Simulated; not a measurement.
## Structure optimisation: antimony, bcc

All numbers below come from DFT, LDA (PW92), plane waves (420 eV) with PAW, scalar-relativistic. (PAW data from PBE, frozen cores regenerated.)

k-point mesh 12×12×12, Fermi-Dirac smearing 0.1 eV, no spin polarisation. Cell and atoms relax.

Starting structure:

```yaml
crystal:
  lattice:
    - [-1.89413, 1.89413, 1.89413]
    - [1.89413, -1.89413, 1.89413]
    - [1.89413, 1.89413, -1.89413]
  atoms:
    - { symbol: Sb, position: [0.00000, 0.00000, 0.00000] }
```

The pressure at the start is -4.0 GPa. By how much does the volume change?

From 27.18 to 25.52 Å³ per atom, -6.1 %. The final cell has a = 3.710 Å.

How much energy does the relaxation gain?

21.8 meV per atom.

Path of the relaxation (the plane waves are chosen anew near the end, which can shift the energy a little):

| step | E − E(final) (meV/atom) | V (Å³/atom) | P (GPa) | max force (eV/Å) |
| --- | --- | --- | --- | --- |
| 0 | 21.81 | 27.183 | -3.97 | 0.000 |
| 1 | 2.78 | 24.914 | 1.84 | 0.000 |
| 2 | -0.38 | 25.590 | -0.20 | 0.000 |
| 3 | -0.44 | 25.522 | -0.01 | 0.000 |
| 4 | 0.00 | 25.522 | -0.01 | 0.000 |

The run behind this needed 3.2 s (wall time) on 2 threads of Arm Neoverse V1. The command was `dft run input.yaml --threads 2 --pin off --max-ram 5120MiB --backend cpu --events-out ev --progress --plain --runs-dir out`. The host was shared, so the time is rough. The program was a development build.
